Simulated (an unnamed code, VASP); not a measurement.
**One calculation of TiTe, two programs**

```
CELL_PARAMETERS angstrom
3.00411 3.00411 0.00000
-3.00411 3.00411 0.00000
0.00000 0.00000 6.00821
ATOMIC_POSITIONS crystal
Ti 0.00000 0.00000 0.00000
Ti 0.50000 0.50000 0.50000
Te 0.00000 0.00000 0.50000
Te 0.50000 0.50000 0.00000
```

The cell was built by a generator and needn't be a form met in nature.

Alike in both runs: task single point; functional r2SCAN; k mesh 4 × 4 × 3; collinear spin.

|  | VASP | unnamed code |
| --- | --- | --- |
| version | VASP 6.6.1 | unnamed code |
| potentials or method | VASP PAW PBE potentials, release 64 (Ti_sv, Te) | PAW plane waves |
| plane-wave cutoff (eV) | 520 | 500 |
| occupations | fermi-dirac, width 0.1 eV | fermi-dirac |
| valence electrons in the cell | 36 | 56 |

|  | VASP | unnamed code | unnamed code less VASP |
| --- | --- | --- | --- |
| gap on the k mesh at the Fermi level (eV) | none | none | - |
| pressure (GPa) | -4.9 | -3.9 | +0.96 |
| largest component of the traceless stress (GPa) | 1.49 | 0.16 | -1.339 |
| net moment per atom (μB) | 0.00 | 0.00 | 0.000 |
| size of the moment on the site where the two differ most (μB) | 1.53 | 1.62 | +0.089 |

Site moments also hang on the region over which each program counts them. A gap of «none» marks a metal or a gap that the smearing closes. The two sets of potentials don't hold the same shells in valence. The unnamed code warned: «stability_check_not_made».

Caveats: the k mesh is coarse (spacing up to 0.37 Å⁻¹), so the values aren't converged; the PAW data sets were made with another functional, which shifts forces and pressure a little (VASP). The runs have no spin-orbit coupling, so splittings on Te are missing.

Run times:

- unnamed code: 6.8 min of wall time on 1 thread of an Intel Xeon Platinum 8259CL (Skylake/Cascade Lake), started by `dft run input.yaml --threads 1 --pin off --max-ram 2560MiB --backend cpu --events-out ev --progress --plain --runs-dir out`.

Each run was timed once on a shared host, so it is rough. A time includes anything else that the run computed. The unnamed code was a development build.
